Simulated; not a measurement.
System: HfBr3 (parent space group No. 194, strained and rattled), 8 atoms in the cell.

```
Hf Br
1.0
     0.06937   -0.01502    3.26375
     9.61688   -0.03035    0.20449
    -4.83472    8.42244   -0.14059
Hf Br
2 6
Direct
  0.90198 0.15550 0.04950
  0.40489 0.83107 0.39896
  0.40305 0.92386 0.94104
  0.40482 0.28476 0.93285
  0.39621 0.28261 0.29399
  0.87746 0.06042 0.50289
  0.91507 0.70266 0.50455
  0.91027 0.70992 0.15406
```

Method: development build, PBE, plane waves, PAW datasets (generated soft set 1).

Cutoff 420 eV; k-mesh 4×1×1 Γ-centred; Fermi–Dirac smearing of 0.15 eV; no spin polarisation; no spin–orbit coupling.

As given, the pressure is 6.97 GPa.

| atom | Fx (eV/Å) | Fy (eV/Å) | Fz (eV/Å) |
| --- | --- | --- | --- |
| Hf1 | 1.192 | 0.788 | -0.222 |
| Hf2 | -0.465 | -1.424 | -0.351 |
| Br3 | -1.577 | -0.948 | 0.494 |
| Br4 | 0.393 | -0.353 | -0.426 |
| Br5 | -0.044 | 0.465 | 0.163 |
| Br6 | 1.872 | 1.143 | 0.168 |
| Br7 | -1.358 | 0.895 | 0.333 |
| Br8 | -0.014 | -0.566 | -0.160 |

Q: The cell is scaled to 98 % of its volume at fixed fractional coordinates. What happens?

A: The pressure goes up by 1.42 GPa to 8.39 GPa, a clamped-ion bulk modulus of about 70 GPa at this volume, and the free energy changes by +31.6 meV/atom.

```json
{"atom": "Hf1", "Fx (eV/Å)": "1.263", "Fy (eV/Å)": "0.824", "Fz (eV/Å)": "-0.234"}
{"atom": "Hf2", "Fx (eV/Å)": "-0.496", "Fy (eV/Å)": "-1.489", "Fz (eV/Å)": "-0.372"}
{"atom": "Br3", "Fx (eV/Å)": "-1.850", "Fy (eV/Å)": "-1.098", "Fz (eV/Å)": "0.530"}
{"atom": "Br4", "Fx (eV/Å)": "0.591", "Fy (eV/Å)": "-0.467", "Fz (eV/Å)": "-0.462"}
{"atom": "Br5", "Fx (eV/Å)": "-0.043", "Fy (eV/Å)": "0.689", "Fz (eV/Å)": "0.176"}
{"atom": "Br6", "Fx (eV/Å)": "2.162", "Fy (eV/Å)": "1.297", "Fz (eV/Å)": "0.176"}
{"atom": "Br7", "Fx (eV/Å)": "-1.616", "Fy (eV/Å)": "1.037", "Fz (eV/Å)": "0.360"}
{"atom": "Br8", "Fx (eV/Å)": "-0.012", "Fy (eV/Å)": "-0.793", "Fz (eV/Å)": "-0.173"}
```

The stress includes the program's correction for the finite plane-wave basis.

The k-mesh is coarse, so these values belong to this mesh and can lie far from the converged ones.
